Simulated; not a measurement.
An input:

```yaml
crystal:
  lattice:
    - [6.0017895841, 0.0, 0.0]
    - [-3.0008947921, 5.197702248, 0.0]
    - [0.0, 0.0, 19.0265878479]
  atoms:
    - { symbol: Hg, position: [0.0, 1.0, 1.0] }
    - { symbol: Hg, position: [0.0, 0.0, 0.5] }
    - { symbol: Hg, position: [0.3333333333, 0.6666666667, 0.25] }
    - { symbol: Hg, position: [0.6666666667, 0.3333333333, 0.75] }
hamiltonian:
  xc: blyp
  pseudopotentials:
    kind: paw
    paw:
      Hg: "pseudopotentials/Hg.paw"
basis:
  ecutwfc: 420
  fft_grid_basis: typed
kpoints:
  mp_grid: { grid: [7, 7, 2], shift: [0, 0, 0] }
magnetization:
  spin_polarized: false
scf:
  occupations: { method: fermi_dirac, width: 0.1 }
  lower_state_search: "off"
output:
  stress: true
  write_density: true
  write_potential: true
  elf: true
  volumetric_format: npy
```

and its output:

```
Engine: dft, x86_64-unknown-linux-gnu
Pseudopotentials: kind: paw
Pseudopotential: Hg, paw, valence charge 20, recommended cutoff 420 eV (normal) 
Functional definition: BLYP
  parameter beta = 0.0042
  parameter a = 0.04918
  parameter b = 0.132
  parameter c = 0.2533
  parameter d = 0.349
  exchange = b88_x(beta = beta)
  correlation = lyp_c(a = a, b = b, c = c, d = d)
Crystal: 4 atoms, lattice volume = 593.544 Å³
Basis set: ecut = 420 eV, 11505 PW (Γ), exchange–correlation on 90×90×256 points (8 copies of the dense FFT grid, shifted against one another)
Bands: 48, of which v1, the nominal top of the filled ones, is band 40 counted from 1 (39 counted from 0)
Symmetry: 24 space group operations
Space group: P63/mmc (ITA 194), of the structure as read, at distance tolerance 8.4e-5 Å
k-points: 16 of 98
Non-local potential: Hg, projectors of the file, l = 0: 3, l = 1: 2, l = 2: 2, l = 3: 1
PAW form: soft (Blöchl's): semilocal exchange-correlation on the pseudo side does not see the compensation charge
PAW frozen core: Hg, regenerated for the run's functional, and the local potential with it (the file was generated under x = pbe(κ = 0.804, μ = 0.2195149727645171), c = pbe(β = 0.06672455060314922))
PAW one-centre angular grid: Hg, 590 points (default); XC on 64 Gauss nodes
Initial density: superposition of atomic densities (neutral atoms: chi_scale 0, normalization atom), corrected by the library's trained network
Initial wavefunctions: pseudopotential atomic-orbital guess
Functional: x = b88, c = lyp
SCF iter   1: F=—  HF=-55364.704862 eV  |F-HF|=—  |Δ(HF+E_count)|=         —  Δρ=2.22e-3  dr2=4.15e-2  ethr=1.77e-3  ⟨swp⟩=7.5  Hψ=2890  notcnv=0
SCF iter   2: F=—  HF=-55364.691236 eV  |F-HF|=—  |Δ(HF+E_count)|=   1.36e-2  Δρ=5.05e-4  dr2=1.67e-3  ethr=5.19e-5  ⟨swp⟩=2.0  Hψ=1286  notcnv=0
SCF iter   3: F=—  HF=-55364.690439 eV  |F-HF|=—  |Δ(HF+E_count)|=   7.96e-4  Δρ=2.18e-4  dr2=2.71e-4  ethr=2.09e-6  ⟨swp⟩=3.0  Hψ=1327  notcnv=0
SCF iter   4: F=—  HF=-55364.690331 eV  |F-HF|=—  |Δ(HF+E_count)|=   1.09e-4  Δρ=3.82e-5  dr2=6.92e-6  ethr=3.39e-7  ⟨swp⟩=2.0  Hψ=1135  notcnv=0
SCF iter   5: F=—  HF=-55364.690541 eV  |F-HF|=—  |Δ(HF+E_count)|=   2.10e-4  Δρ=6.95e-6  dr2=2.35e-7  ethr=8.65e-9  ⟨swp⟩=2.0  Hψ=1135  notcnv=0
SCF iter   6: F=-55364.690541 eV  HF=-55364.690541 eV  |F-HF|=1.21e-9  |Δ(HF+E_count)|=   4.78e-8  Δρ=8.24e-7  dr2=3.69e-9  ethr=1.25e-10  ⟨swp⟩=13.8  Hψ=5331  notcnv=0
SCF 1 converged in 6 iterations: F = -55364.690541 eV  dr2 = 3.69e-9
WARN: The output density's exchange-correlation potential varies sharply where the density is thin. Do not read a vacuum level from v_tot or v_xc, or from such a field of the output density. On a cell that repeats whose density bears no net charge and no dipole along the vacuum's axis use v_es (v_loc + v_h of the components); under efield.dipole_correction with no amplitude use v_es + v_field, which holds any external_charges[].barrier, or the levels of the report's work_function block, which leave it out; under a non-zero efield.amplitude the vacuum is tilted and has no level; on a cell that repeats and bears such a dipole with no correction it is tilted too, and efield.dipole_correction with no amplitude gives each side of its ramp a level where efield: is served; in a cell that repeats whose density bears a net charge (total_charge, or a fill off its count) it is curved and has none; of a slab under crystal.periodic whose density bears no net charge use v_es, which has a level on each side, short of where the two are joined; of another it falls or rises all the way out and has none; of a slab beside external_charges read slab_vacuum_level instead, which it has where they leave it neutral. The grid or the basis barely resolves most such structure, and the values can differ between equally converged runs; as a rule a tighter scf.convergence.dr2_threshold does not remove it. Where the density itself ripples (under the LDA too) a higher basis.ecutwfc lessens it. The files hold the spikes' plane waves up to the density's cutoff. Files: v_tot_of_output_density and the like, and their columns of v_z.tsv (output.write_potential); v_xc_of_output_density and the like, and their columns of v_comp_z.tsv (output.write_potential_components). Measured: with its Gaussian average of σ = 0.25 Å subtracted twice, the exchange-correlation potential is over 0.1 eV at 47068 of the grid points where the equally averaged density (valence and model cores) is under 1e-3 e/Å³, and 9.64 eV at the most among them, at an averaged density of 1.0e-4 e/Å³. The input density's (outcome.potential() and, of a run that writes arrays, v_tot and v_xc) is over 0.1 eV, so measured, at 47044 points of its own thin density, 9.64 eV at the most. See output.write_potential in the manual, Limitations
SCF converged after 6 iterations
Free energy (F): -55364.690541 eV
Harris-Foulkes:  -55364.690541 eV  (|F-HF|=1.21e-9)
Internal energy: -55364.690541 eV  (E = F + TS)
E sigma→0 (E₀):  -55364.690541 eV
Fermi energy:    -1.175561 eV
--- Per-component energies (eV) ---
  E_band       = -2735.587327
  E_kinetic    = 2420.092644
  E_local      = -19376.718855  (includes V_loc(G=0)·N_el)
  E_nonlocal   = 279.361563
  E_hartree    = 8370.797357
  E_xc         = -868.769296
  E_vxc        = -1028.522111  (∫ρ·V_xc dr)
  E_paw        = -39906.284292  (= ΣΔE_a)
  E_vpaw       = -1771.396631  (= ΣTr[D̂ρ^β])
  E_aug_tail   = 0.003569  (compensation charges beyond the density's cutoff)
  E_ewald      = -6283.774069
  E_core_change = 0.600837  (= ΣΔE_core)
  E_smearing   = -0.000000  (= −TS)
  E_closure    = 0.000000  (closes the sum)
  Σ components = -55364.690541   (vs F -55364.690541, Δ=0.00e0)
--- Stress (GPa, compression-positive) ---
        0.040647      -0.000000       0.000000
        0.000000       0.040647       0.000000
        0.000000       0.000000       0.041603
  P = ⅓ Tr σ = 0.0410 GPa (0.410 kbar)
--- Band table (eV; the first three rows and the last of 16) ---
  k-point 0: bands = ["-114.9113", "-114.9113", "-114.9112", "-114.9112", "-63.2855", "-63.2855", "-63.2855", "-63.2855", "-63.2855", "-63.2855", "-63.2854", "-63.2854", "-63.2854", "-63.2854", "-63.2854", "-63.2854", "-6.6894", "-6.6894", "-6.6890", "-6.6890", "-6.6887", "-6.6883", "-6.6882", "-6.6879", "-6.6879", "-6.6879", "-6.6879", "-6.6879", "-6.6860", "-6.6860", "-6.6838", "-6.6838", "-6.6828", "-6.6828", "-6.6801", "-6.6801", "-4.0031", "-3.8745", "-3.8745", "-3.7289", "1.1172", "1.8463", "1.8477", "2.9121", "2.9121", "3.0485", "3.0485", "3.0527"]
  k-point 1: bands = ["-114.9113", "-114.9113", "-114.9112", "-114.9112", "-63.2855", "-63.2855", "-63.2855", "-63.2855", "-63.2855", "-63.2855", "-63.2854", "-63.2854", "-63.2854", "-63.2854", "-63.2854", "-63.2854", "-6.6888", "-6.6888", "-6.6888", "-6.6888", "-6.6886", "-6.6886", "-6.6884", "-6.6884", "-6.6884", "-6.6884", "-6.6880", "-6.6880", "-6.6851", "-6.6851", "-6.6851", "-6.6851", "-6.6811", "-6.6811", "-6.6811", "-6.6811", "-3.9669", "-3.9669", "-3.7736", "-3.7736", "1.3113", "1.3113", "2.6140", "2.6140", "2.9512", "2.9512", "2.9512", "2.9512"]
  k-point 2: bands = ["-114.9113", "-114.9113", "-114.9112", "-114.9112", "-63.2855", "-63.2855", "-63.2855", "-63.2855", "-63.2855", "-63.2855", "-63.2854", "-63.2854", "-63.2854", "-63.2854", "-63.2854", "-63.2854", "-6.6897", "-6.6896", "-6.6892", "-6.6887", "-6.6883", "-6.6882", "-6.6877", "-6.6875", "-6.6869", "-6.6867", "-6.6866", "-6.6863", "-6.6863", "-6.6860", "-6.6837", "-6.6834", "-6.6828", "-6.6828", "-6.6809", "-6.6799", "-3.9658", "-3.8462", "-3.8462", "-3.7125", "1.2110", "1.7919", "1.7958", "2.4633", "2.5209", "2.7611", "2.7721", "2.8051"]
  k-point 15: bands = ["-114.9113", "-114.9113", "-114.9112", "-114.9112", "-63.2855", "-63.2855", "-63.2855", "-63.2855", "-63.2855", "-63.2855", "-63.2854", "-63.2854", "-63.2854", "-63.2854", "-63.2854", "-63.2854", "-6.6908", "-6.6908", "-6.6887", "-6.6887", "-6.6867", "-6.6867", "-6.6860", "-6.6860", "-6.6853", "-6.6853", "-6.6839", "-6.6839", "-6.6831", "-6.6831", "-6.6829", "-6.6829", "-6.6809", "-6.6809", "-6.6795", "-6.6795", "-3.7189", "-3.7189", "-3.6815", "-3.6815", "1.4187", "1.4187", "1.5375", "1.5375", "1.8671", "1.8671", "2.0355", "2.0355"]
```

Command:

```sh
dft run input.yaml --threads 2 --pin off --max-ram 5120MiB --backend cpu --events-out ev --progress --plain --runs-dir out
```

On 2 threads of Intel(R) Xeon(R) 6975P-C (Granite Rapids) (shared host) this took about 6.7 s of wall time and 13 s of CPU time.
